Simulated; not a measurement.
MgTe built on the NiAs prototype, relaxed with r2SCAN: it is hexagonal, P6_3/mmc (No. 194); a = 4.210 Å, c = 6.861 Å in the conventional setting, 26.33 Å³ an atom. Mg has 6 Te at 2.98 Å; Te has 6 Mg at 2.98 Å. One-shot G0W0@PBE on a 6×6×2 mesh (contour deformation, no spin-orbit coupling), from a PBE gap of 0.850 eV over the mesh points (the G0W0 gap is indirect on the mesh); the number N of bands summed and the screening cutoff rise together. The calculation is spin-unpolarised, and the structure need not be a phase that has been made.

```
  N  cutoff (eV)  1000/N  G0W0 gap (eV)
197           80   5.076          1.497
422          140   2.370          1.641
```

Problem. Lay a straight line in 1000/N through these rows.

Solution. The slope is -0.0532 eV per unit of 1000/N and the intercept 1.767 eV.

Problem. Predict the gap at N = 753 (210 eV).

Solution. 1.767 + (-0.0532) × 1.328 = 1.696 eV; the run gives 1.706 eV, +0.010 eV from the line.

Problem. With that run's result added, what limit do the last two rows suggest?

Solution. Their slope is (1.706 − 1.641)/(1.328 − 2.370) = -0.0624, which meets 1/N = 0 at 1.79 eV, against 1.767 eV from the first line. The slope steepens, so 1/N isn't yet asymptotic and the true limit probably lies higher still; the k mesh isn't extrapolated.

Spin-orbit coupling is left out, which matters wherever the heavy atoms make up the band edges.

Timing: 3 timed runs behind this (inputs of 4 atoms) took 42 s to 16 min of wall time each, on 2 threads of Intel Xeon 6975P-C (Granite Rapids). Launch command: `dft run input.yaml --threads 2 --pin off --max-ram 3686MiB --backend cpu --events-out ev --progress --plain --runs-dir out`. The hosts were shared with other jobs. The program was a development build.
